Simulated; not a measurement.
## Relaxing tantalum (beta-Sn type)

Method: DFT, PBE, plane waves (420 eV) with PAW, scalar-relativistic.

k-point mesh 13×13×9, Fermi-Dirac smearing 0.1 eV, no spin polarisation. Cell and atoms relax.

Starting structure:

```
CELL_PARAMETERS angstrom
-2.58974 2.58974 1.41400
2.58974 -2.58974 1.41400
2.58974 2.58974 -1.41400
ATOMIC_POSITIONS crystal
Ta 0.00000 0.00000 0.00000
Ta 0.75000 0.25000 0.50000
```

Q: What cell does the relaxation end in?

A: Fddd with a = 2.887 Å, b = 5.204 Å, c = 9.947 Å; 18.68 Å³ per atom against 18.97 at the start (-1.5 %).

The cell has left the beta-Sn structure type; it ends in Fddd.

Q: How much energy does the relaxation gain?

A: 650.1 meV per atom.

The k-point mesh keeps fewer symmetry operations than the starting structure has, so the cell can leave it.

The PBE relaxation behind this (2 atoms in its input) took 6 min of wall time on one thread of Intel Xeon Platinum 8259CL (Skylake/Cascade Lake). The host was shared, so the time is rough. The program was a development build.
